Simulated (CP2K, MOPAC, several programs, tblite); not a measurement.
Energy against volume for Zn3HgTe4 as one 8-atom ordering (P-43m) on the zincblende lattice, at fixed shape and fractional coordinates, computed by several methods (PBE and r2SCAN, where shown, with plane waves in the unnamed code); the cell shown is that of r2SCAN. With free coordinates or axes held, a curve is too stiff, and on another method's shape its minimum isn't the method's own volume. The symmetry is P-43m (No. 215, cubic); a = 6.227 Å in the conventional setting, 30.18 Å³ an atom. Zn has 4 Te at 2.66 Å; Te has 3 Zn at 2.66 Å and 1 Hg at 2.81 Å; Hg has 4 Te at 2.81 Å. Computed, not measured; no magnetism was allowed, and whether the structure is a known phase isn't checked. Energies count from each curve's lowest point; fits are third-order Birch-Murnaghan.

```
Zn Te Hg
1.0
     6.22711    0.00000    0.00000
     0.00000    6.22711    0.00000
     0.00000    0.00000    6.22711
Zn Te Hg
3 4 1
Direct
  0.50000 0.00000 0.00000
  0.00000 0.50000 0.00000
  0.00000 0.00000 0.50000
  0.76035 0.23965 0.23965
  0.23965 0.76035 0.23965
  0.23965 0.23965 0.76035
  0.76035 0.76035 0.76035
  0.50000 0.50000 0.50000
```

GFN1-xTB (tblite), on the shape of the cell shown, as a cluster of 64 atoms at the zone centre:
```
V (Å³/atom)  E (meV/atom)
     26.561        121.37
     28.372         34.22
     30.183          0.00
     31.994          2.99
     33.805         32.85
```
V₀ = 30.89 Å³ an atom and B₀ = 49 GPa.

Q: PBE/DZVP (CP2K), on the shape of the cell shown, gives
```
V (Å³/atom)  E (meV/atom)
     26.561        143.43
     28.372         53.06
     30.183          9.03
     31.994          0.00
     33.805         15.92
```
What equilibrium volume and bulk modulus follow?

A: V₀ = 31.67 Å³ an atom and B₀ = 41 GPa.

GFN2-xTB (tblite), on the shape of the cell shown, as a cluster of 64 atoms at the zone centre:
```csv
V (Å³/atom),E (meV/atom)
26.561,254.63
28.372,125.47
30.183,48.65
31.994,10.13
33.805,0.00
```
The lowest point is an end point, so the minimum isn't bracketed.

PM7 (MOPAC), on the shape of the cell shown, as a cluster of 64 atoms at the zone centre:

| V (Å³/atom) | E (meV/atom) |
| --- | --- |
| 26.561 | 0.00 |
| 28.372 | 147.91 |
| 30.183 | 351.63 |
| 31.994 | 590.07 |
| 33.805 | 848.78 |

The lowest point is an end point, so the minimum isn't bracketed.

PBE/SZV (CP2K), on the shape of the cell shown:
```tsv
V (Å³/atom)	E (meV/atom)
26.561	216.29
28.372	94.59
30.183	26.70
31.994	0.00
33.805	3.33
```
V₀ = 32.64 Å³ an atom and B₀ = 44 GPa.

Wall time of the runs, where recorded: PBE single point in CP2K (10 runs, 8 atoms), 8.8 to 33 s each on 2 threads. They ran on Arm Neoverse V1. Each time covers all that its run computed. The hosts were shared, so the times are rough.
